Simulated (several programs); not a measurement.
What each method gives for HgClI (Janus 1T monolayer)

HgClI (Janus 1T monolayer), relaxed with r2SCAN in the unnamed code, was computed with several methods. In-plane lattice: a = 4.160 Å, b = 4.160 Å, γ = 120.0°; thickness between the outer nuclei 3.15 Å. Hg has 3 Cl at 2.76 Å and 3 I at 2.99 Å; Cl has 3 Hg at 2.76 Å; I has 3 Hg at 2.99 Å. No spin polarisation and no zero-point or thermal motion; the cell was built from a prototype and may be hypothetical.

```
CELL_PARAMETERS angstrom
4.15954 0.00000 0.00000
-2.07977 3.60227 0.00000
0.00000 0.00000 29.83338
ATOMIC_POSITIONS crystal
Hg 0.00000 0.00000 0.30625
Cl 0.33333 0.66667 0.35218
I 0.66667 0.33333 0.24659
```
Two periodic directions, a and b.

Gaps and times are for a single point on this cell. Times are rough, from shared hosts (Arm Neoverse V1; Arm Neoverse V2), and each method has its own mesh and cell size. PM6 (MOPAC), PM7 (MOPAC), GFN1-xTB (tblite), GFN2-xTB (tblite) treat a cluster of cells at its zone centre, which samples few k points: where these miss a band edge, the gap comes out too large for that reason alone. Gaps from k meshes are read at a limited set of points (mesh, symmetry points, PBE's band edges), so each method's own least gap may be somewhat smaller. xTB and the PM methods were fitted mostly to molecules, and can miss a solid's gap by electronvolts. Minimal bases can be far off for gaps. Times of the plane-wave rungs are withheld (a dash), since they come from other jobs, hosts and meshes; the meshes of hybrids and Hartree-Fock don't converge their gaps to the digits shown. GLLB-SC's gap includes the derivative discontinuity. d marks a direct gap, i an indirect one (no mark: not told apart), a dash a value that wasn't computed or didn't pass its checks.

```
                          method              kind  gap (eV)  atoms computed  processor time
                     PM6 (MOPAC)    semi-empirical      7.33         cluster               –
               GFN1-xTB (tblite)     tight binding      4.26         cluster               –
               GFN2-xTB (tblite)     tight binding      3.17         cluster               –
                     PM7 (MOPAC)    semi-empirical      7.31         cluster               –
light PBE (260 eV, its own mesh)  light plane-wave    1.62 d               3           5.8 s
          PBE/single zeta (GPAW)       small basis    1.83 d               3               –
                             LDA         semilocal    1.46 d               3               –
                             PBE         semilocal    1.61 d               3               –
                          r2SCAN         semilocal    1.95 i               3               –
                  GLLB-SC (GPAW)   model potential      2.64               3               –
                         PBE+SOC         semilocal    1.34 d               3               –
                           HSE06            hybrid    2.53 d               3               –
                            PBE0            hybrid    3.22 d               3               –
                         r2SCANh            hybrid    2.54 i               3               –
                         r2SCAN0            hybrid    3.46 d               3               –
```

Against HSE06 (2.53 eV) the nearest gap at the points sampled is that of r2SCANh (+0.01 eV) and the farthest that of PM6 (MOPAC) (+4.80 eV). HSE06 is only a yardstick of convenience, and nearness to it can be luck.

Only the rows marked +SOC include spin-orbit coupling.
